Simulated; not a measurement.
Structure search for Sc4AlAs

Level of theory: DFT PBE, scalar-relativistic, plane waves, PAW. All cells share a 420 eV cutoff and Γ-centred k meshes spaced at most about 0.3 Å⁻¹ (about 0.25 or finer for metals, 2π included). No spin polarisation.

Energies over the elements count from the elements' standard structures at the same level, with no fitted energy shifts.

All energies are static (0 K, no zero-point motion). Larger cells and other orderings weren't all tried, so the list isn't exhaustive. The reference form of As is held partly by dispersion forces, which this level lacks.

Invented guesses were relaxed alike, and ends that match in structure were merged. ΔE counts from the first row. Coordination counts Al or Sc atoms around As (for each partner element, those within 1.25 times its shortest distance or 1.15 times the sum of covalent radii, where it is the nearest in units of that sum or under 1.3). The ends were matched against large subsets of the Crystallography Open Database and the Materials Project, so a missing match doesn't prove that a structure is unreported.

```csv
#,reached from,type and space group,atoms,Å³/atom,coordination,ΔE (meV/atom),gap on mesh (eV),in databases
1,NbVH4 type (P4/mmm),P4/mmm (No. 123),6,23.2,As 8,0,0.00,no match
2,Be4AlNi type (F-43m),F-43m (No. 216),6,22.2,As 12,570,0.00,no match
3,random cell,P4/mmm (No. 123),6,30.2,As 4,1097,0.00,no match
```

The lowest: Space group P4/mmm (No. 123), tetragonal, a = 4.634 Å, c = 6.495 Å. Sc is surrounded by 2 Al at 2.83 Å, 2 As at 2.83 Å and 6 Sc at 3.25–3.28 Å; around Al lie 8 Sc at 2.83 Å; around As lie 8 Sc at 2.83 Å. Its energy over the elements is −0.43 eV/atom. A negative formation energy is needed for stability but isn't enough: competing phases decide. An observed structure of this formula, if there is one, may be missing.

```cif
data_structure
_symmetry_space_group_name_H-M 'P 1'
_symmetry_Int_Tables_number 1
_cell_length_a 4.6339
_cell_length_b 4.6339
_cell_length_c 6.4952
_cell_angle_alpha 90.000
_cell_angle_beta 90.000
_cell_angle_gamma 90.000
_cell_volume 139.47
loop_
_atom_site_label
_atom_site_type_symbol
_atom_site_fract_x
_atom_site_fract_y
_atom_site_fract_z
_atom_site_occupancy
Sc1 Sc 0.50000 0.00000 0.75015 1
Sc2 Sc 0.00000 0.50000 0.24985 1
Sc3 Sc 0.50000 0.00000 0.24985 1
Sc4 Sc 0.00000 0.50000 0.75015 1
Al1 Al 0.00000 0.00000 0.00000 1
As1 As 0.50000 0.50000 0.50000 1
```

The second: Space group F-43m (No. 216), cubic, a = 8.102 Å. Sc has 6 Sc at 2.85–2.88 Å, 3 Al at 3.36 Å and 3 As at 3.36 Å; Al is surrounded by 12 Sc at 3.36 Å and 4 As at 3.51 Å; As is surrounded by 12 Sc at 3.36 Å and 4 Al at 3.51 Å. Counting Al or Sc atoms around As, the first has As 8 and the second has As 12. Cells relaxed within their symmetry can be saddle points. Some structure types and database cells were kept out of the candidates from the start, so a known form may be missing.
